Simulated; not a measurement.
A plane-wave DFT run (scalar-relativistic PAW potentials unless the input names others): input and command.

```yaml
crystal:
  lattice:
    - [3.886430377, 0.0, 0.0]
    - [0.0, 3.886430377, 0.0]
    - [0.0, 0.0, 3.886430377]
  atoms:
    - { symbol: Mo, position: [0.0, 0.0, 0.0] }
    - { symbol: Ir, position: [0.0, 0.5, 0.5] }
    - { symbol: Ir, position: [0.5, 0.0, 0.5] }
    - { symbol: Ir, position: [0.5, 0.5, 0.0] }
basis:
  ecutwfc: 420
  xc_grid: 3
kpoints:
  mp_grid: { grid: [12, 12, 12] }
hamiltonian:
  xc: pbe
  hubbard: { sites: [{ species: Ir, l: d, u_eff: 6.0 }], double_counting: amf }
scf:
  occupations: { method: gaussian, width: 0.1 }
  convergence: { dr2_threshold: 1.0e-08 }
output:
  forces: true
  eigenvalues: true
  stress: true
relax:
  adjacent_minimum: "off"
  f_tol: 0.01
  max_steps: 80
  cell: { stress_tol: 0.05 }
```

```bash
dft run input.yaml --threads 1 --pin off --max-ram 2560MiB --backend cpu --events-out ev --progress --plain --runs-dir out
```

Abridged log:
```
Warning: relax.cell: scf.convergence.dr2_threshold = 1e-8 eV is looser than the 4e-10 eV advised for a relaxation that steers and ends on the stress (1e-10 eV for each atom of the cell: 4). ...
Mo: projections on atomic orbitals take those of the free atom [Ar 3d10] 4s2 4p6 4d5 5s1, of charge +0.00 (hamiltonian.pseudopotentials.projection_atoms); the dataset's partial waves leave at most 6.0e-6 of an orbital's norm unspanned inside its sphere
Ir: projections on atomic orbitals take those of the free atom [Kr 4d10 4f14] 5s2 5p6 5d7 6s2, of charge +0.00 (hamiltonian.pseudopotentials.projection_atoms); the dataset's partial waves leave at most 8.4e-5 of an orbital's norm unspanned inside its sphere
Pseudopotentials: kind: paw
Pseudopotential: Mo, paw, valence charge 14, recommended cutoff 420 eV (normal)
Pseudopotential: Ir, paw, valence charge 17, recommended cutoff 420 eV (normal)
Functional definition: PBE
Crystal: 4 atoms, lattice volume = 58.702 Å³
Basis set: ecut = 420 eV, 1189 PW (Γ), exchange–correlation on 81×81×81 points (27 copies of the dense FFT grid, shifted against one another)
Bands: 39, of which v1, the nominal top of the filled ones, is band 33 counted from 1 (32 counted from 0)
Symmetry: 48 space group operations
Space group: Pm-3m (ITA 221), of the structure as read, at distance tolerance 3.9e-5 Å
k-points: 84 of 1728
Initial density: superposition of atomic densities (chi_scale 0.1, normalization cell, long waves kept (reshape's long-wave potential 0.00 eV rms))
Initial wavefunctions: pseudopotential atomic-orbital guess
Functional: x = pbe(κ = 0.804, μ = 0.21951497), c = pbe(β = 0.06672455)
SCF iter   1: F=—  HF=-40765.633742 eV  |F-HF|=—  |Δ(HF+E_count)|=         —  Δρ=1.18e-1  dr2=1.64e1  ethr=3.10e-3  ⟨swp⟩=4.9  Hψ=10209  notcnv=0
SCF iter   2: F=—  HF=-40763.640461 eV  |F-HF|=—  |Δ(HF+E_count)|=    1.99e0  Δρ=5.99e-2  dr2=2.77e0  ethr=3.10e-3  ⟨swp⟩=2.7  Hψ=6282  notcnv=0  defer=102
SCF iter   3: F=—  HF=-40763.396312 eV  |F-HF|=—  |Δ(HF+E_count)|=   2.44e-1  Δρ=3.06e-2  dr2=4.98e-1  ethr=3.10e-3  ⟨swp⟩=2.2  Hψ=4654  notcnv=0  defer=94
SCF iter   4: F=—  HF=-40763.381239 eV  |F-HF|=—  |Δ(HF+E_count)|=   1.51e-2  Δρ=1.06e-2  dr2=6.95e-2  ethr=7.66e-4  ⟨swp⟩=2.5  Hψ=5532  notcnv=0  defer=79
SCF iter   5: F=—  HF=-40763.388676 eV  |F-HF|=—  |Δ(HF+E_count)|=   7.44e-3  Δρ=3.72e-3  dr2=7.78e-3  ethr=1.07e-4  ⟨swp⟩=1.5  Hψ=3573  notcnv=0  defer=79
SCF iter   6: F=—  HF=-40763.388829 eV  |F-HF|=—  |Δ(HF+E_count)|=   1.52e-4  Δρ=1.33e-3  dr2=9.82e-4  ethr=1.20e-5  ⟨swp⟩=2.3  Hψ=4369  notcnv=0  defer=79
SCF iter   7: F=—  HF=-40763.388815 eV  |F-HF|=—  |Δ(HF+E_count)|=   1.39e-5  Δρ=2.02e-4  dr2=1.94e-5  ethr=1.51e-6  ⟨swp⟩=2.0  Hψ=4407  notcnv=0  defer=79
SCF iter   8: F=—  HF=-40763.388819 eV  |F-HF|=—  |Δ(HF+E_count)|=   4.01e-6  Δρ=2.44e-5  dr2=3.65e-7  ethr=2.99e-8  ⟨swp⟩=2.0  Hψ=4661  notcnv=0  defer=79
   ...
SCF iter   3: F=—  HF=-40763.389755 eV  |F-HF|=—  |Δ(HF+E_count)|=   7.87e-6  Δρ=2.01e-4  dr2=1.61e-5  ethr=8.03e-8  ⟨swp⟩=2.0  Hψ=3579  notcnv=0
SCF iter   4: F=—  HF=-40763.389764 eV  |F-HF|=—  |Δ(HF+E_count)|=   9.56e-6  Δρ=6.50e-5  dr2=1.27e-6  ethr=2.48e-8  ⟨swp⟩=2.5  Hψ=4698  notcnv=0
SCF iter   5: F=—  HF=-40763.389767 eV  |F-HF|=—  |Δ(HF+E_count)|=   3.15e-6  Δρ=1.50e-5  dr2=7.84e-8  ethr=1.96e-9  ⟨swp⟩=2.6  Hψ=5790  notcnv=0
SCF iter   6: F=-40763.389767 eV  HF=-40763.389767 eV  |F-HF|=5.57e-9  |Δ(HF+E_count)|=   1.01e-8  Δρ=3.50e-6  dr2=8.68e-9  ethr=1.54e-11  ⟨swp⟩=2.9  Hψ=12714  notcnv=0
SCF 3 converged in 6 iterations: F = -40763.389767 eV  dr2 = 8.68e-9
relax step   3: F+E_penalty+E_count = -40763.38976746 eV  Δ(F+E_penalty+E_count) = -9.493e-4 eV  max|allowed force component| = 1.078e-29 eV/Å  Δτ_max = 0.0000 Å  P = -0.024 GPa  Ω = 58.954 Å³  energy of the carried Pulay correction = -1.165e-4 eV  (6 SCF iters, accepted)
Initial wavefunctions: pseudopotential atomic-orbital guess (no wavefunctions were taken with the density)
SCF iter   1: F=—  HF=-40763.389880 eV  |F-HF|=—  |Δ(HF+E_count)|=         —  Δρ=1.01e-4  dr2=1.47e-7  ethr=5.76e-8  ⟨swp⟩=3.1  Hψ=18772  notcnv=0
SCF iter   2: F=—  HF=-40763.389890 eV  |F-HF|=—  |Δ(HF+E_count)|=   9.75e-6  Δρ=5.13e-5  dr2=3.88e-8  ethr=2.26e-10  ⟨swp⟩=2.2  Hψ=5275  notcnv=0
SCF iter   3: F=—  HF=-40763.389893 eV  |F-HF|=—  |Δ(HF+E_count)|=   2.92e-6  Δρ=5.65e-6  dr2=3.18e-8  ethr=5.96e-11  ⟨swp⟩=2.1  Hψ=4445  notcnv=0
SCF iter   4: F=-40763.389893 eV  HF=-40763.389893 eV  |F-HF|=8.73e-11  |Δ(HF+E_count)|=   5.09e-9  Δρ=6.81e-7  dr2=1.55e-10  ethr=1.54e-11  ⟨swp⟩=2.8  Hψ=9992  notcnv=0
SCF 4 converged in 4 iterations: F = -40763.389893 eV  dr2 = 1.55e-10
SCF converged after 4 iterations
Free energy (F): -40763.389893 eV
Harris-Foulkes:  -40763.389893 eV  (|F-HF|=8.73e-11)
Internal energy: -40763.372761 eV  (E = F + TS)
E sigma→0 (E₀):  -40763.381327 eV
Entropy (-TS):   -0.017132 eV (-4.283 meV/atom)
Fermi energy:    24.188918 eV
DFT+U double counting: amf (around mean field; hamiltonian.hubbard.double_counting)
--- Forces (eV/Å), atoms counted from 1 ---
  atom   1  Mo     0.00000000     0.00000000     0.00000000
  atom   2  Ir     0.00000000     0.00000000     0.00000000
  atom   3  Ir     0.00000000     0.00000000     0.00000000
  atom   4  Ir     0.00000000     0.00000000     0.00000000
--- Stress (GPa, compression-positive) ---
       -0.027363       0.000000       0.000000
        0.000000      -0.027363       0.000000
        0.000000       0.000000      -0.027363
  P = ⅓ Tr σ = -0.0274 GPa (-0.274 kbar)
Occupation matrices written to <dir>
--- Relaxed structure (3 steps of the walk, 2 accepted, 1 SCFs on fresh bases) ---
  F+E_penalty+E_count = -40763.38989270 eV   max|allowed force component| = 1.328e-29 eV/Å   (the final SCF, on the basis selected at the relaxed cell)
  cell:  # Å, volume = 58.9544 Å³
    - [3.89199233, 0.0, 0.0]
    - [0.0, 3.89199233, 0.0]
    - [0.0, 0.0, 3.89199233]
  atoms:
    - { symbol: Mo, position: [0.0, 0.0, 0.0] }
    - { symbol: Ir, position: [0.0, 0.5, 0.5] }
    - { symbol: Ir, position: [0.5, 0.0, 0.5] }
    - { symbol: Ir, position: [0.5, 0.5, 0.0] }
```

Apart from outputs and empty bands, the input differs from a reference run on usual settings in scf.convergence.dr2_threshold: not typed → 1e-08; hamiltonian.hubbard: not typed → {"sites": [{"species": "Ir", "l": "d", "u_eff": 6.0}], "double_counting": "amf"}; basis.xc_grid: not typed → 3. The reference, at the same start, ended its own course with a relaxed volume of 14.68 Å³/atom, pressure -0.02 GPa, largest force 0.000 eV/Å, no gap on the mesh. This run converged in 27 SCF iterations over all its steps (reference: 14) with an energy at zero smearing 82.79 meV/atom below the reference's (the Hamiltonian itself differs), a relaxed volume of 14.74 Å³/atom, pressure -0.03 GPa, largest force 0.000 eV/Å, no gap on the mesh.

It took 53 s on 1 thread of Arm Neoverse V2, on a shared host, peak memory 0.56 GiB.